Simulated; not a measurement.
Computed with DFT PBE, scalar-relativistic, plane waves, PAW. Settings: cutoff 420 eV, Γ-centred meshes spaced at most about 0.3 Å⁻¹, and about 0.25 Å⁻¹ or finer for metals (2π included), Gaussian smearing. No spin polarisation.

Temperature and zero-point effects are left out.

Compare these two cells of Nb2MoS6, each relaxed at this level.

A.

Space group C2/m (No. 12). a = 5.743 Å, b = 9.947 Å, c = 7.038 Å, α = 90.00°, β = 105.82°, γ = 90.00°
| atom | site | symmetry | x | y | z |
| --- | --- | --- | --- | --- | --- |
| Nb | 4g | 2 | 0.5000 | 0.3333 | 0.0000 |
| Mo | 2b | 2/m | 0.5000 | 0.0000 | 0.0000 |
| S | 8j | 1 | 0.2585 | 0.1648 | 0.7704 |
| S | 4i | m | 0.7529 | 0.0000 | 0.7705 |

B.

Space group C2 (No. 5). a = 9.909 Å, b = 5.718 Å, c = 7.092 Å, α = 90.00°, β = 104.03°, γ = 90.00°
```csv
atom,site,symmetry,x,y,z
Nb,4c,1,0.8333,0.2442,0.0000
Mo,2a,2,0.0000,0.7443,0.0000
S,4c,1,0.7975,0.9075,0.7741
S,4c,1,0.6241,0.4075,0.7742
S,4c,1,0.9608,0.4176,0.7742
```

Question: Which form is favoured at zero pressure, and by what margin per atom?

Answer: B is lower, by 103 meV/atom. A has space group C2/m (No. 12), 21.5 Å³/atom and no gap on its mesh; B has space group C2 (No. 5), 21.7 Å³/atom and no gap. In A, Nb has 6 S at 2.47 Å, 3 Mo at 3.32 Å and 3 Nb at 3.32 Å; around Mo lie 6 S at 2.45 Å and 6 Nb at 3.32 Å; S on a site of symmetry 1 has 1 Mo at 2.45 Å and 2 Nb at 2.47 Å; 1 more site not described. In B, around Nb lie 6 S at 2.47–2.48 Å, 3 Mo at 3.30 Å and 3 Nb at 3.30 Å; Mo has 6 S at 2.43 Å and 6 Nb at 3.30 Å; around S on its first site lie 1 Mo at 2.43 Å and 2 Nb at 2.47 Å; 2 more sites not described. Both come from invented guesses.

Weakly bound directions are ill-defined at this level, which has no dispersion term (C2/m, C2), and this can change margins and order among such cells. Cells relaxed within their symmetry can be saddle points.
